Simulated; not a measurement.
Structure optimisation: lithium, dhcp

These are results of DFT, RPBE, plane waves (420 eV) with PAW, scalar-relativistic, not measurements. The PAW files were generated under PBE, with cores re-solved for the functional.

k-point mesh 12×12×3, Fermi-Dirac smearing 0.1 eV, no spin polarisation. Cell and atoms relax.

Starting structure:

```yaml
crystal:
  lattice:
    - [3.1264265076, 0.0, 0.0]
    - [-1.5632132538, 2.7075647787, 0.0]
    - [0.0, 0.0, 10.2109089739]
  atoms:
    - { symbol: Li, position: [0.0, 0.0, 0.0] }
    - { symbol: Li, position: [0.0, 0.0, 0.5] }
    - { symbol: Li, position: [0.3333333333, 0.6666666667, 0.25] }
    - { symbol: Li, position: [0.6666666667, 0.3333333333, 0.75] }
hamiltonian:
  xc: rpbe
  pseudopotentials:
    kind: paw
    paw:
      Li: "pseudopotentials/Li.paw"
basis:
  ecutwfc: 420
  fft_grid_basis: typed
kpoints:
  mp_grid: { grid: [12, 12, 3], shift: [0, 0, 0] }
magnetization:
  spin_polarized: false
scf:
  occupations: { method: fermi_dirac, width: 0.1 }
relax:
  max_steps: 60
  f_tol: 0.01
  cell: {}
```

Q: What cell does the relaxation end in?

A: P6_3/mmc with a = 3.102 Å, c = 10.110 Å (c/a = 3.259); 21.06 Å³ per atom against 21.61 at the start (-2.5 %).

Q: How much energy does the relaxation gain?

A: 0.6 meV per atom.

Path of the relaxation (the plane waves are chosen anew near the end, which can shift the energy a little):

| step | E − E(final) (meV/atom) | V (Å³/atom) | P (GPa) | max force (eV/Å) |
| --- | --- | --- | --- | --- |
| 0 | 0.56 | 21.609 | -0.32 | 0.000 |
| 1 | 0.10 | 21.297 | -0.14 | 0.000 |
| 2 | 0.00 | 21.059 | 0.00 | 0.000 |
| 3 | 0.00 | 21.059 | 0.00 | 0.000 |

The RPBE relaxation behind this (4 atoms in its input) took 2.6 s of wall time on 2 threads of Arm Neoverse V2. The host was shared, and the program was a development build.
